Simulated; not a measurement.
An input:

```yaml
crystal:
  lattice:
    - [2.6651460261, 0.0, 0.0]
    - [0.0, 2.6651460261, 0.0]
    - [0.0, 0.0, 2.6651460261]
  atoms:
    - { symbol: Os, position: [0.0, 0.0, 0.0] }
hamiltonian:
  xc: blyp
  pseudopotentials:
    kind: paw
    paw:
      Os: "pseudopotentials/Os.paw"
basis:
  ecutwfc: 420
  fft_grid_basis: typed
kpoints:
  mp_grid: { grid: [14, 14, 14], shift: [0, 0, 0] }
magnetization:
  spin_polarized: false
scf:
  occupations: { method: fermi_dirac, width: 0.1 }
  lower_state_search: "off"
output:
  stress: true
  write_density: true
  write_potential: true
  elf: true
  volumetric_format: npy
```

and its output:

```
Engine: dft, x86_64-unknown-linux-gnu
Pseudopotentials: kind: paw
Pseudopotential: Os, paw, valence charge 16, recommended cutoff 420 eV (normal) 
Functional definition: BLYP
  parameter beta = 0.0042
  parameter a = 0.04918
  parameter b = 0.132
  parameter c = 0.2533
  parameter d = 0.349
  exchange = b88_x(beta = beta)
  correlation = lyp_c(a = a, b = b, c = c, d = d)
Crystal: 1 atoms, lattice volume = 18.931 Å³
Basis set: ecut = 420 eV, 365 PW (Γ), exchange–correlation on 36×36×36 points (8 copies of the dense FFT grid, shifted against one another)
Bands: 12, of which v1, the nominal top of the filled ones, is band 8 counted from 1 (7 counted from 0)
Symmetry: 48 space group operations
Space group: Pm-3m (ITA 221), of the structure as read, at distance tolerance 2.7e-5 Å
k-points: 120 of 2744
Non-local potential: Os, projectors of the file, l = 0: 3, l = 1: 2, l = 2: 2, l = 3: 1
PAW form: soft (Blöchl's): semilocal exchange-correlation on the pseudo side does not see the compensation charge
PAW frozen core: Os, regenerated for the run's functional, and the local potential with it (the file was generated under x = pbe(κ = 0.804, μ = 0.2195149727645171), c = pbe(β = 0.06672455060314922))
PAW one-centre angular grid: Os, 590 points (default); XC on 64 Gauss nodes
Initial density: superposition of atomic densities (neutral atoms: chi_scale 0, normalization atom), corrected by the library's trained network
Initial wavefunctions: pseudopotential atomic-orbital guess
Functional: x = b88, c = lyp
SCF iter   1: F=—  HF=-11408.189296 eV  |F-HF|=—  |Δ(HF+E_count)|=         —  Δρ=1.18e-2  dr2=3.44e-2  ethr=1.77e-3  ⟨swp⟩=4.9  Hψ=7865  notcnv=0
SCF iter   2: F=—  HF=-11408.181495 eV  |F-HF|=—  |Δ(HF+E_count)|=   7.80e-3  Δρ=6.12e-3  dr2=9.28e-3  ethr=2.15e-4  ⟨swp⟩=1.0  Hψ=2401  notcnv=0
SCF iter   3: F=—  HF=-11408.178952 eV  |F-HF|=—  |Δ(HF+E_count)|=   2.54e-3  Δρ=5.57e-4  dr2=5.89e-5  ethr=5.80e-5  ⟨swp⟩=2.1  Hψ=1867  notcnv=0
SCF iter   4: F=—  HF=-11408.178953 eV  |F-HF|=—  |Δ(HF+E_count)|=   1.66e-6  Δρ=8.93e-5  dr2=9.12e-7  ethr=3.68e-7  ⟨swp⟩=2.0  Hψ=1934  notcnv=0  defer=1
iter 5 did not close the SCF: its close was put off for the readings that it lacked (scf_convergence_deferred on its scf_iter line)
SCF iter   5: F=-11408.178953 eV  HF=-11408.178953 eV  |F-HF|=1.79e-9  |Δ(HF+E_count)|=   2.85e-7  Δρ=3.81e-6  dr2=9.50e-10  ethr=5.70e-9  ⟨swp⟩=2.1  Hψ=1993  notcnv=0  defer=1
SCF iter   6: F=-11408.178953 eV  HF=-11408.178953 eV  |F-HF|=7.28e-12  |Δ(HF+E_count)|=   2.63e-9  Δρ=4.57e-7  dr2=2.73e-11  ethr=5.94e-12  ⟨swp⟩=4.1  Hψ=6975  notcnv=0
SCF 1 converged in 6 iterations: F = -11408.178953 eV  dr2 = 2.73e-11
SCF converged after 6 iterations
Free energy (F): -11408.178953 eV
Harris-Foulkes:  -11408.178953 eV  (|F-HF|=7.28e-12)
Internal energy: -11408.117938 eV  (E = F + TS)
E sigma→0 (E₀):  -11408.148446 eV
Entropy (-TS):   -0.061015 eV (-61.015 meV/atom)
Fermi energy:    18.407585 eV
--- Per-component energies (eV) ---
  E_band       = -173.286554
  E_kinetic    = 559.529306
  E_local      = -1157.445754  (includes V_loc(G=0)·N_el)
  E_nonlocal   = -2.498708
  E_hartree    = 455.493831
  E_xc         = -260.544005
  E_vxc        = -275.547760  (∫ρ·V_xc dr)
  E_paw        = -9040.597085  (= ΣΔE_a)
  E_vpaw       = -208.311024  (= ΣTr[D̂ρ^β])
  E_aug_tail   = -0.000086  (compensation charges beyond the density's cutoff)
  E_ewald      = -1962.210667
  E_core_change = 0.155230  (= ΣΔE_core)
  E_smearing   = -0.061015  (= −TS)
  E_closure    = 0.000000  (closes the sum)
  Σ components = -11408.178953   (vs F -11408.178953, Δ=0.00e0)
--- Stress (GPa, compression-positive) ---
      -14.651323       0.000000       0.000000
       -0.000000     -14.651323       0.000000
        0.000000       0.000000     -14.651323
  P = ⅓ Tr σ = -14.6513 GPa (-146.513 kbar)
--- Band table (eV; the first three rows and the last of 120) ---
  k-point 0: bands = ["-67.6840", "-26.7605", "-26.7605", "-26.7605", "10.1032", "13.4368", "13.4368", "20.2551", "20.2551", "20.2551", "32.8522", "32.8522"]
  k-point 1: bands = ["-67.6820", "-26.7944", "-26.7577", "-26.7577", "10.2501", "13.4679", "13.5767", "20.0870", "20.0870", "20.2678", "31.9839", "33.1311"]
  k-point 2: bands = ["-67.6763", "-26.8887", "-26.7499", "-26.7499", "10.6562", "13.5562", "14.0025", "19.6469", "19.6469", "20.3036", "30.2346", "33.8906"]
  k-point 119: bands = ["-67.5637", "-27.2705", "-27.2705", "-27.2705", "14.1531", "14.1531", "14.1531", "22.4189", "22.4189", "27.5345", "28.3607", "28.3607"]
```

Command:

```sh
dft run input.yaml --threads 2 --pin off --max-ram 5120MiB --backend cpu --events-out ev --progress --plain --runs-dir out
```

On 2 threads of Intel(R) Xeon(R) Platinum 8488C (Sapphire Rapids) (shared host) this took about 1 s of wall time and 1.6 s of CPU time.
